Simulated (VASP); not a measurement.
Runs of VASP 6.6.1 on NdN. It takes space group Fm-3m (No. 225, cubic). The conventional cell has a = 5.132 Å, b = 5.132 Å, c = 5.132 Å, α = 90.00°, β = 90.00°, γ = 90.00°. Nd (site symmetry m-3m) is surrounded by 6 N at 2.57 Å. N (site symmetry m-3m) has 6 Nd at 2.57 Å as nearest neighbours. The cell comes from a database or a generator and needn't be the stable form of this composition.

| level | pressure (GPa) | moment (μB) |
| --- | --- | --- |
| r2SCAN | -1.8 | 3.00 |
| LDA | -14.3 | 2.99 |
| revPBE | (a) | 2.99 |
| SCAN | (b) | 3.00 |
| PW91 | -2.4 | 2.98 |

Alike in all rows: task band structure; potentials or basis VASP PAW PBE potentials, release 64 (Nd, N); spin collinear, ferromagnetic start; cell as given; k mesh 7 × 7 × 7; cutoff (eV) 520; smearing fermi-dirac 0.05 eV.

Question: Estimate the missing entries.

Answer: (a) -0.1; (b) -2.6.

Caveats: the magnetic or orbital state may not be the lowest; the PAW data sets were made with another functional, which shifts forces and pressure a little.

Cost: 5 timed runs behind this (inputs of 2 atoms) took 2.5 to 9.7 min of wall time each (median 3.9 min), on one MPI rank of Intel Xeon Platinum 8375C (Ice Lake). The hosts were shared, so the times are rough.
